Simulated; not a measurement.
# 6 guesses for La2SbAs3 and where they end

Computed with an electronic-structure code, DFT PBE, scalar-relativistic, plane waves, PAW. All cells share a 420 eV cutoff and Γ-centred k meshes spaced at most about 0.3 Å⁻¹ (about 0.25 or finer for metals, 2π included). No spin polarisation in the final relaxations.

Each guess was relaxed in cell and atoms at zero pressure, within the symmetry of its start. Temperature and zero-point effects are left out. Coordination counts As atoms around La and Sb (those within 1.25 times the shortest such distance or 1.15 times the sum of covalent radii, 1.27 where that leaves under three; a plus sign parts nearer from farther groups; the shortest distance is added where it exceeds 1.18 times the sum of covalent radii).

```
guess      made from  start group  V start (Å³/atom)  end group  V end (Å³/atom)  coordination at the end  gap on mesh (eV)  E over the lowest end (meV/atom)
    1   Li3LaP2 type        P-3m1               27.7          ?                ?                        ?                 ?                                 ?
    2    random cell       P6/mmm               30.9     P6/mmm             46.9    La 6 from 4.3 Å, Sb 2                 0                              1219
    3  Li3Tl2Cd type       P4/mmm               26.0     P4/mmm             25.4    La 8, Sb 8 from 3.3 Å                 0                                27
    4   CeB2Ir3 type       P6/mmm               24.9     P6/mmm             26.7   La 6, Sb 12 from 4.0 Å                 0                               109
    5  Ce2CoSi3 type        P-6m2               26.9      P-6m2             26.3               La 9, Sb 3                 0                                 0
    6  Hf2Al3Ag type         R-3m               26.6       R-3m             25.0  La 6+3, Sb 6 from 3.0 Å                 0                               267
```

Guess 1 as it starts:

```xyz
6
Lattice="4.9050 0.0000 0.0000 -2.4525 4.2479 0.0000 0.0000 0.0000 7.9863" Properties=species:S:1:pos:R:3 pbc="T T T"
La    0.0000    2.8319    2.0980
La    2.4525    1.4160    5.8883
Sb    0.0000    0.0000    0.0000
As    0.0000    0.0000    3.9932
As    2.4525    1.4160    2.8920
As    0.0000    2.8319    5.0943
```

Question: Predict the end of this guess and its energy over the lowest end.

Answer: It ends in space group P-3m1 (No. 164), with a = 4.742 Å, c = 8.508 Å, 27.6 Å³/atom and no gap. It lies 14 meV/atom over the lowest end, above guess 5 and below guess 3. The shortest distance is 2.82 Å (As–As) in this end and 2.72 Å (Sb–As and As–As) in the lowest (guess 5).

```
La Sb As
1.0
     4.74212    0.00000    0.00000
    -2.37106    4.10680    0.00000
     0.00000    0.00000    8.50764
La Sb As
2 1 3
Cartesian
  0.0000 2.7379 1.8598
  2.3711 1.3689 6.6478
  0.0000 0.0000 0.0000
  0.0000 0.0000 4.2538
  2.3711 1.3689 3.5905
  0.0000 2.7379 4.9171
```

Energies over the elements count from the elements' standard structures at the same level, with no fitted energy shifts.

Question: Is the lowest end bound against the elements?

Answer: Yes: its formation energy is −0.78 eV/atom. Whether it is stable depends on the other phases of the system, which aren't compared here.

For metals, differences of a few meV/atom aren't resolved. These runs have no spin–orbit coupling, which can matter for Sb. A magnetic state wasn't ruled out in cells without spin, among them P6/mmm at 46.9 Å³/atom. The reference form of As is held partly by dispersion forces, which this level lacks. Cells relaxed within their symmetry can be saddle points. A lower structure may well exist outside this small set. Some candidate types were left out of the draw beforehand, so a known form may be missing.

Run times: 6 of the runs behind this (PBE cell relaxation; inputs of 6 atoms) took 84 s to 8.9 min of wall time each (median 5.3 min), on one thread of Intel Xeon Platinum 8375C (Ice Lake). Launch command: `dft run input.yaml --threads 1 --pin off --max-ram 2560MiB --backend cpu --events-out ev --progress --plain --runs-dir out`. The hosts were shared, so the times are rough. The program was a development build.
